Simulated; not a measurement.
Computed with DFT PBE, scalar-relativistic, plane waves, PAW. Settings: cutoff 420 eV, Γ-centred meshes spaced at most about 0.3 Å⁻¹, and about 0.25 Å⁻¹ or finer for metals (2π included), Gaussian smearing. No spin polarisation.

These are static total energies at zero pressure.

**Question.** Order these relaxed structures of Zn4SiN by energy, lowest first, with the energy over the lowest of them.
A.

```
Zn Si N
1.0
     4.39878    0.00000    0.00000
    -2.19939    3.80945    0.00000
     0.00000    0.00000    5.17982
Zn Si N
4 1 1
Direct
  0.33333 0.66667 0.75372
  0.33333 0.66667 0.24628
  0.66667 0.33333 0.75372
  0.66667 0.33333 0.24628
  0.00000 0.00000 0.50000
  0.00000 0.00000 0.00000
```

B.

```
Zn Si N
1.0
     4.20534    0.00000    0.00000
    -2.10267    3.64193    0.00000
     0.00000    0.00000    8.36668
Zn Si N
4 1 1
Direct
  0.33333 0.66667 0.00000
  0.66667 0.33333 0.00000
  0.00000 0.00000 0.23191
  0.00000 0.00000 0.76809
  0.00000 0.00000 0.50000
  0.00000 0.00000 0.00000
```

**Answer.** A (0 meV/atom), B (50 meV/atom). Forms: A P6/mmm; B P6/mmm. Counting Si or Zn atoms around N (for each partner element, those within 1.25 times its shortest distance or 1.15 times the sum of covalent radii, where it is the nearest in units of that sum or under 1.3; the shortest distance is added where it is long for a bond): A has N 2 from 2.6 Å; B has N 2. Both come from invented guesses. The lowest form computed isn't among them: it has space group P4/mmm (No. 123), 14.9 Å³/atom and lies 0.47 eV/atom below the best shown. Even the lowest of the cells shown lies +0.85 eV/atom against the elements.

Cells relaxed within their symmetry can be saddle points. Some structure types and database cells were kept out of the candidates from the start, so a known form may be missing.
